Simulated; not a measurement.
# Polymorphs of SiCl5

Level of theory: DFT PBE, scalar-relativistic, plane waves, PAW. Settings: cutoff 420 eV, Γ-centred meshes spaced at most about 0.3 Å⁻¹, and about 0.25 Å⁻¹ or finer for metals (2π included), Gaussian smearing. No spin polarisation.

Energies over the elements count from the elements' standard structures at the same level (Cl₂ as a molecule), with no fitted energy shifts.

These are static total energies at zero pressure. Larger cells and other orderings weren't all tried, so the list isn't exhaustive. No dispersion correction is applied, so the spacing and binding between layers, chains or molecules are poorly described (P-3m1, Pm, P3m1), and this can change margins and order among such cells. Kohn–Sham gaps at this level usually fall short of measured ones. In Pm, P3m1 an odd number of electrons in the primitive cell allows no gap without spin; a larger cell or a magnetic state could open one. A magnetic state wasn't ruled out in cells without spin, among them Pm, P3m1.

Invented guesses were relaxed alike, and ends that match in structure were merged. ΔE counts from the first row. Coordination counts Cl atoms around Si (those within 1.25 times the shortest such distance or 1.15 times the sum of covalent radii, 1.27 where that leaves under three). The ends were matched against large subsets of the Crystallography Open Database and the Materials Project, so a missing match doesn't prove that a structure is unreported.

```tsv
#	reached from	type and space group	atoms	Å³/atom	coordination	ΔE (meV/atom)	gap on mesh (eV)	in databases
1	a cell proposed by chemical analogy	P-3m1 (No. 164)	12	43.5	Si 4	0	2.91	no match
2	random cell	Pm (No. 6)	6	56.4	Si 4	253	0.00	no match
3	random cell	P3m1 (No. 156)	6	50.2	Si 4	268	0.00	no match
```

The lowest: Space group P-3m1 (No. 164), trigonal, a = 7.572 Å, c = 10.510 Å. Si has 4 Cl at 2.03–2.04 Å; Cl on a site of symmetry 3m has 1 Cl at 2.00 Å; Cl on a site of symmetry m is surrounded by 1 Si at 2.04 Å; Cl on a second site of symmetry 3m has 1 Si at 2.03 Å. Its energy over the elements is −1.086 eV/atom. A negative formation energy is needed for stability but isn't enough: competing phases decide. An observed structure of this formula, if there is one, may be missing.

```cif
data_structure
_symmetry_space_group_name_H-M 'P-3m1'
_symmetry_Int_Tables_number 164
_cell_length_a 7.5720
_cell_length_b 7.5720
_cell_length_c 10.5104
_cell_angle_alpha 90.000
_cell_angle_beta 90.000
_cell_angle_gamma 120.000
_cell_volume 521.88
loop_
_atom_site_label
_atom_site_type_symbol
_atom_site_symmetry_multiplicity
_atom_site_Wyckoff_symbol
_atom_site_fract_x
_atom_site_fract_y
_atom_site_fract_z
_atom_site_occupancy
Si1 Si 2 d 0.66667 0.33333 0.23466 1
Cl1 Cl 2 c 0.00000 0.00000 0.09532 1
Cl2 Cl 6 i 0.52034 0.47966 0.30034 1
Cl3 Cl 2 d 0.66667 0.33333 0.04128 1
```

The second: Space group Pm (No. 6), monoclinic, a = 6.401 Å, b = 7.336 Å, c = 7.331 Å, β = 100.7°. Si has 4 Cl at 2.02–2.09 Å; Cl on a site of symmetry m has 1 Si at 2.02 Å; Cl on a second site of symmetry m is surrounded by 1 Cl at 2.66 Å; around Cl on a site of symmetry 1 lies 1 Si at 2.03 Å; 1 more site not described. Counting Cl atoms around Si, the first and the second both have Si 4. The first holds Cl–Cl pairs (shortest 2.00 Å); in the second the shortest Cl–Cl distance is 2.66 Å. Cells relaxed within their symmetry can be saddle points.

```cif
data_structure
_symmetry_space_group_name_H-M 'P 1'
_symmetry_Int_Tables_number 1
_cell_length_a 6.4008
_cell_length_b 7.3362
_cell_length_c 7.3314
_cell_angle_alpha 90.000
_cell_angle_beta 100.740
_cell_angle_gamma 90.000
_cell_volume 338.23
loop_
_atom_site_label
_atom_site_type_symbol
_atom_site_fract_x
_atom_site_fract_y
_atom_site_fract_z
_atom_site_occupancy
Si1 Si 0.42080 0.00000 0.35409 1
Cl1 Cl 0.09952 0.00000 0.31592 1
Cl2 Cl 0.18039 0.00000 0.80975 1
Cl3 Cl 0.54768 0.22752 0.48747 1
Cl4 Cl 0.54768 0.77248 0.48747 1
Cl5 Cl 0.50756 0.00000 0.09356 1
```

Some candidate types were left out of the draw beforehand, so a known form may be missing.
